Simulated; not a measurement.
# A sheet of GaSb under strain

A free-standing layer, 2 atoms in a cell of 4.349 × 4.349 Å at 120° (honeycomb type), 0.70 Å between its outer nuclei, built from a prototype, its stability not tested in these runs. The program: PBE+D3(BJ), PAW, 420 eV, 12×12×1 mesh. It is strained by x per cent equally along both axes, atoms relaxed; y is the tensile stress along x per length. The small cell can't ripple, as a free sheet would under compression.

```tsv
x (%)	y (N/m)
-4.0	-2.38
-2.0	-1.11
0.0	0.00
2.0	0.93
4.0	1.69
7.0	?
```

**Question.** Fit y = c1 x + c2 x² to the other rows, give the stiffness, and predict the missing row.

**Answer.** Least squares on the rows shown. y = 0.5090 x − 0.02162 x². The stiffness C11 + C12 is 100 c1 = 51 N/m, and the parabola would peak at x = 12 %, far outside the rows, so that is no strength. At x = 7.0 the fit asked for gives 2.50 N/m. The run gave 2.44 N/m, so the fit is 0.06 N/m too high, a small miss on the scale of the series. The form still works here, 38 % of the fitted range beyond its end. Note that the gap is closed there and open in the run one row up.

Where the gap has closed, the smearing of 0.02 eV or less is narrow for a metal on this mesh.

Wall time of the runs with 2 atoms in the input, where recorded: PBE+D3(BJ) relaxation (5 runs), 35 to 41 s each on one thread of Intel Xeon 6975P-C (Granite Rapids); PBE+D3(BJ) cell relaxation, 1.8 min on one thread of AMD EPYC 7R43 (Zen 3). This isn't a like-for-like benchmark. The hosts were shared with other jobs. The program was a development build.
